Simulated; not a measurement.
F interstitial in LaSi2

Computed with a plane-wave PAW code (scalar-relativistic, PAW set soft_2): PBEsol, no spin polarisation, 420 eV cutoff, k-mesh 3×3×3.

The relaxed host crystal (no gap at this level of theory):

```
CELL_PARAMETERS angstrom
-2.13305 2.13305 6.92405
2.13305 -2.13305 6.92405
2.13305 2.13305 -6.92405
ATOMIC_POSITIONS crystal
La 0.00000 0.00000 0.00000
La 0.75000 0.25000 0.50000
Si 0.41515 0.41515 0.00000
Si 0.16515 0.66515 0.50000
Si 0.33485 0.83485 0.50000
Si 0.58485 0.58485 0.00000
```

Supercell of 30 atoms, rows of the matrix [[2,1,3],[-1,2,1],[-1,-2,-2]] times the cell vectors; F interstitial at (0.062, 0.156, 0.906) in fractions of the cell above. Atoms are relaxed at the host's cell, from a start shaken by 0.05 Å near the defect.

Nearest atoms to the added F: relaxed La 2.42 Å, La 2.42 Å, La 2.43 Å, Si 2.49 Å, Si 2.51 Å.

| charge | gap of the cell on the mesh (eV) |
| --- | --- |
| 0 | 0.00 |

Formation energy of the neutral defect: -2.83 eV, taking atoms from and to the elements' standard states (no corrections for gases), so it belongs to those chemical potentials alone.

A negative value doesn't mean that the atoms enter by themselves: with the elements as reservoirs, compounds of them would form first.

Caveats: small supercell, so energies and levels can be off by tenths of an eV; one random start near the defect, so other minima are possible.

Wall time of the runs, where recorded: PBEsol single point (30 atoms), 5.2 s; PBEsol cell relaxation (6 atoms), 33 s; PBEsol relaxation (31 atoms), 4.1 min. They ran on 8 threads of Arm Neoverse V2. Launch command: `dft run input.yaml --threads 8 --pin off --max-ram 14336MiB --backend cpu --events-out ev --progress --plain --runs-dir out`. Each time covers all that its run computed. The machines were shared, so the times are rough. The program was a development build.
